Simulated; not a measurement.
Input file of a DFT run on LaS2 with the program:

```yaml
crystal:
  lattice:
    - [0.0, 6.8383248412, 6.8383248412]
    - [6.8383248412, 0.0, 6.8383248412]
    - [3.4191624206, 3.4191624206, 0.0]
  atoms:
    - { symbol: La, position: [-0.0125058065, 0.0011345444, -0.0144561882] }
    - { symbol: S, position: [0.1515830316, 0.1384935282, 0.2214060554] }
    - { symbol: S, position: [0.3601232716, 0.4001320597, 0.7440923543] }
    - { symbol: La, position: [0.0048757754, 0.5006573339, 0.025577354] }
    - { symbol: S, position: [0.1382588595, 0.6056700107, 0.2799291982] }
    - { symbol: S, position: [0.3666103292, 0.8922062095, 0.7434846797] }
    - { symbol: La, position: [0.4961476807, -0.0421103546, 0.0528222479] }
    - { symbol: S, position: [0.6153810491, 0.1557762762, 0.268534161] }
    - { symbol: S, position: [0.8695742523, 0.4256381538, 0.7465742487] }
    - { symbol: La, position: [0.4926923055, 0.5016181462, -0.077669697] }
    - { symbol: S, position: [0.6466250161, 0.5904991896, 0.2700571241] }
    - { symbol: S, position: [0.8745052548, 0.9273502428, 0.6953601515] }
basis:
  ecutwfc: 420
  ecutrho_ratio: 4
kpoints:
  mp_grid: { grid: [4, 4, 4] }
hamiltonian:
  xc: pbe
scf:
  occupations: { method: gaussian, width: 0.05 }
output:
  forces: true
  stress: true
  eigenvalues: true
relax:
  f_tol: 0.02
  max_steps: 80
  cell: { stress_tol: 0.2 }
```

Launched as:
```sh
dft run input.yaml --threads 2 --pin off --max-ram 2662MiB --backend cpu --events-out ev --progress --plain --runs-dir out
```

This is a trial structure; measured cells of the compound in the Crystallography Open Database are in space group Pnma.

Problem. What will the run give?

Solution. Final volume 26.04 Å³/atom, energy lowered by 448.3 meV/atom, pressure 0.0 GPa, gap on the mesh 1.84 eV (PBE, scalar-relativistic).

Problem. About how long does the run take on 2 threads of Arm Neoverse V1, with other jobs on the host, and how much memory does it need?

Solution. About 13 min, with a peak of 0.89 GiB.

What the program printed, in part:

```
Pseudopotentials: kind: paw
Pseudopotential: La, paw, valence charge 11, recommended cutoff 420 eV (normal), La.paw
Pseudopotential: S, paw, valence charge 6, recommended cutoff 420 eV (normal), S.paw
Crystal: 12 atoms, lattice volume = 319.778 Å³
Basis set: ecut = 420 eV, 6135 PW (Γ), exchange–correlation on 144×144×72 points (8 copies of the dense FFT grid, shifted against one another)
Bands: 58, of which v1, the nominal top of the filled ones, is band 46 counted from 1 (45 counted from 0)
Symmetry: 1 space group operations
Space group: P1 (ITA 1), of the structure as read, at distance tolerance 6.8e-5 Å
k-points: 36 of 64 (time reversal used)
Initial density: superposition of atomic densities (neutral atoms: chi_scale 0, normalization atom), corrected by the library's trained network
Initial wavefunctions: pseudopotential atomic-orbital guess
Functional: x = pbe(κ = 0.804, μ = 0.21951), c = pbe(β = 0.06672)
```

SCF trace (energy estimate counted from the last row; the run made several SCF loops, for ionic steps, more bands or searches for a lower state, numbered loop.iteration):
```
iteration  ΔE (eV)  density residual (eV)
      1.1    5.358                2.07e-1
      1.2    5.373                4.42e-2
      1.3    5.376                2.41e-2
      1.4    5.379                3.97e-3
      1.5    5.379                1.24e-3
      1.6    5.379                2.33e-4
      1.7    5.379                4.92e-5
      1.8    5.379                1.89e-5
      1.9    5.379                6.16e-6
     1.10    5.379                1.23e-6
     1.11    5.379                3.06e-7
     1.12    5.379                6.73e-8
      2.1    3.769                 1.91e0
        …        …                      …
     12.2  3.0e-06                4.08e-7
     12.3    0.000                1.49e-8
     12.4    0.000                3.28e-9
     12.5    0.000               3.89e-10
```

```
SCF converged after 5 iterations
Free energy (F): -32238.997478 eV
E sigma→0 (E₀):  -32238.997478 eV
Fermi energy:    8.258443 eV
--- Per-component energies (eV) ---
  E_band       = -230.347350
  E_kinetic    = 1620.746884
  E_local      = -2497.266197  (includes V_loc(G=0)·N_el)
  E_nonlocal   = 614.770547
  E_hartree    = 811.508664
  E_xc         = -1336.605070
  E_vxc        = -1292.599476  (∫ρ·V_xc dr)
  E_paw        = -26472.016691  (= ΣΔE_a)
  E_vpaw       = -299.016818  (= ΣTr[D̂ρ^β])
  E_aug_tail   = 0.000012  (compensation charges beyond the density's cutoff)
  E_ewald      = -4980.135626
  E_smearing   =  0.000000  (= −TS)
--- Forces (eV/Å), atoms counted from 1 ---
  atom   1  La    -0.00166925    -0.00183281    -0.00146220
  atom   2  S     -0.00512742     0.00937588     0.00751434
  atom   3  S      0.00391315    -0.00881766    -0.00894560
  atom   4  La    -0.00017907    -0.00334380    -0.00484432
  atom   5  S     -0.00180610     0.00737599     0.00918328
  atom   6  S      0.00358016    -0.00826457    -0.00815822
  atom   7  La     0.00071708     0.00453202     0.00240466
  atom   8  S     -0.01237032     0.00268449     0.00332811
  atom   9  S      0.01097295    -0.00360632    -0.00518770
  atom  10  La     0.00265668     0.00220563     0.00475709
  atom  11  S     -0.00904044     0.00326199     0.00431320
  atom  12  S      0.00835104    -0.00356896    -0.00290093
--- Stress (GPa, compression-positive) ---
       -0.024692       0.012270       0.012152
        0.012270       0.017043       0.007581
        0.012152       0.007581       0.013613
  P = ⅓ Tr σ = 0.0020 GPa (0.020 kbar)
--- Band table (eV; the first three rows and the last of 36) ---
  k-point 0: bands = ["-24.3971", "-24.3832", "-24.3782", "-24.3775", "-8.7722", "-8.6573", "-8.5406", "-8.1758", "-8.1609", "-8.1568", "-8.1406", "-8.1220", "-8.1013", "-8.0956", "-8.0920", "-8.0644", "-6.4405", "-6.2520", "-3.9928", "-3.6966", "-3.3887", "-3.3689", "-2.9211", "-2.6574", "2.6588", "2.9228", "3.1501", "4.0608", "4.0788", "4.3392", "4.5536", "4.7859", "4.9354", "5.1554", "5.3421", "5.3965", "5.5702", "5.7107", "5.9781", "6.0216", "6.0419", "6.1636", "6.2173", "6.4207", "6.4345", "7.3373", "9.5773", "9.6835", "9.7643", "9.8513", "10.0168", "10.0907", "10.1750", "10.2144", "10.2843", "10.2843", "10.2970", "10.3064"]
  k-point 1: bands = ["-24.3903", "-24.3806", "-24.3781", "-24.3776", "-8.6496", "-8.6398", "-8.4663", "-8.3660", "-8.2932", "-8.2277", "-8.1988", "-8.1842", "-8.1479", "-8.1258", "-8.1182", "-8.0774", "-6.2751", "-6.2290", "-3.7100", "-3.5498", "-3.5413", "-3.4042", "-2.9049", "-2.7899", "2.7708", "2.8259", "3.5825", "3.6668", "4.0326", "4.2016", "4.8216", "4.8410", "4.8821", "5.0224", "5.2409", "5.3147", "5.5177", "5.8927", "6.0143", "6.2129", "6.2186", "6.3276", "6.4627", "6.7658", "6.8016", "6.8967", "9.3578", "9.6811", "9.9123", "9.9944", "10.0739", "10.1136", "10.2339", "10.2368", "10.2685", "10.2847", "10.3108", "10.3183"]
  k-point 2: bands = ["-24.3832", "-24.3818", "-24.3776", "-24.3745", "-8.7721", "-8.6513", "-8.5407", "-8.4878", "-8.2290", "-8.2282", "-8.1758", "-8.1567", "-8.1419", "-8.1407", "-8.0920", "-8.0889", "-6.3054", "-6.2520", "-3.8806", "-3.4125", "-3.3886", "-3.3688", "-2.9214", "-2.6904", "2.5472", "2.9232", "3.1499", "3.8079", "3.9136", "4.3388", "4.9359", "5.1557", "5.2246", "5.2324", "5.3969", "5.4879", "5.7105", "5.8080", "5.9788", "6.0419", "6.1638", "6.2172", "6.3467", "6.7831", "6.8993", "7.3375", "9.7645", "9.8511", "9.8757", "10.0602", "10.0907", "10.1367", "10.1371", "10.2142", "10.2545", "10.2561", "10.2563", "10.2843"]
  k-point 35: bands = ["-24.3830", "-24.3826", "-24.3760", "-24.3756", "-8.5453", "-8.5446", "-8.4825", "-8.4825", "-8.3637", "-8.3634", "-8.2460", "-8.2457", "-8.1962", "-8.1960", "-8.0933", "-8.0929", "-6.1856", "-6.1848", "-3.6002", "-3.5987", "-3.4156", "-3.4140", "-2.8396", "-2.8386", "2.6923", "2.6936", "3.5633", "3.5641", "3.9820", "3.9832", "5.0446", "5.0453", "5.2641", "5.2643", "5.3753", "5.3770", "5.6955", "5.6969", "5.9419", "5.9422", "6.2922", "6.2932", "6.7763", "6.7775", "7.0527", "7.0541", "9.8138", "9.8148", "9.9398", "9.9401", "10.1530", "10.1532", "10.1952", "10.1954", "10.2666", "10.2667", "10.2781", "10.2784"]
--- Relaxed structure (11 steps of the walk, 11 accepted, 1 SCFs on fresh bases) ---
  F+E_penalty+E_count = -32238.99747786 eV   max|allowed force component| = 1.237e-2 eV/Å   (the final SCF, on the basis selected at the relaxed cell)
  cell:  # Å, volume = 312.4711 Å³
    - [0.24384, 7.25885, 7.25933]
    - [6.07070, 0.13128, 7.37189]
    - [3.03555, 3.68590, 0.06544]
  atoms:
    - { symbol: La, position: [0.01721, 0.02318, 0.02656] }
    - { symbol: S, position: [0.10108, 0.16094, 0.30191] }
    - { symbol: S, position: [0.39956, 0.35527, 0.69069] }
    - { symbol: La, position: [0.01740, 0.52320, 0.02621] }
    - { symbol: S, position: [0.10130, 0.66078, 0.30172] }
    - { symbol: S, position: [0.39938, 0.85533, 0.69084] }
    - { symbol: La, position: [0.48323, -0.00699, -0.03370] }
    - { symbol: S, position: [0.65919, 0.09828, 0.17697] }
    - { symbol: S, position: [0.84147, 0.41794, 0.81572] }
    - { symbol: La, position: [0.48346, 0.49294, -0.03394] }
    - { symbol: S, position: [0.65940, 0.59817, 0.17645] }
    - { symbol: S, position: [0.84119, 0.91803, 0.81629] }
```

Absolute energies hang on the potentials; compare differences alone.

Kohn–Sham gaps of semilocal functionals lie under measured ones, often by a third or more. For elements this heavy, spin–orbit coupling would shift levels and gaps; it isn't included here.
